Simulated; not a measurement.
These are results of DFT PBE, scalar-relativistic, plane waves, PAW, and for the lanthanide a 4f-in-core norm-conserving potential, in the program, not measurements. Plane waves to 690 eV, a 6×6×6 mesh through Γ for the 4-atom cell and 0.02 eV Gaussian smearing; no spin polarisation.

The zero of energy is the elements' standard structures at the same level; no fitted shifts are applied. The references include crystalline Br.

**Question.** Propose a candidate for a cubic semiconductor made of Br and Tb, with a gap near 1.6 eV, a formation energy near −1.26 eV/atom and about 25 Å³ per atom, in a cell of 4 atoms. Its symmetry should be Fm-3m (No. 225).

**Answer.** TbBr3, space group Fm-3m (No. 225). Around Tb lie 8 Br at 3.20 Å and 6 Br at 3.70 Å; Br on a site of symmetry m-3m has 8 Br at 3.20 Å and 6 Tb at 3.70 Å; Br on a site of symmetry -43m is surrounded by 4 Br at 3.20 Å, 4 Tb at 3.20 Å and 6 Br at 3.70 Å.

```
Tb Br
1.0
     0.00000    3.69958    3.69958
     3.69958    0.00000    3.69958
     3.69958    3.69958    0.00000
Tb Br
1 3
Direct
  0.00000 0.00000 0.00000
  0.50000 0.50000 0.50000
  0.25000 0.25000 0.25000
  0.75000 0.75000 0.75000
```

The volume per atom is 25.32 Å³ and the density is 6.54 g/cm³. The formation energy is −1.255 eV/atom and the gap on the 6×6×6 mesh of the 4-atom cell is 1.64 eV.

It was reached by relaxing an invented guess, and it needn't be the stable form of this composition. Other answers may fit too; this one was computed.

Kohn–Sham gaps at this level usually fall short of measured ones. The reference form of Br is held partly by dispersion forces, which this level lacks. Symmetry constrained the relaxation, so the result can be a saddle point.

The lanthanide is trivalent by construction, without f bands, f moments or other valences. The reference runs of the other elements, and any phases without the lanthanide, used 420 eV, which shifts energies against them by under 10 meV/atom. The lanthanide's reference is the lowest of its hcp, dhcp and fcc cells.

Wall times with 4 atoms in the input, where recorded: PBE single point, 9.3 s; PBE cell relaxation (2 runs), 31 to 46 s each. They ran on one thread of Arm Neoverse N1. Launch command: `dft run input.yaml --threads 1 --pin off --max-ram 2560MiB --backend cpu --events-out ev --progress --plain --runs-dir out`. Each time covers all that its run computed. The hosts were shared, and the program was a development build.
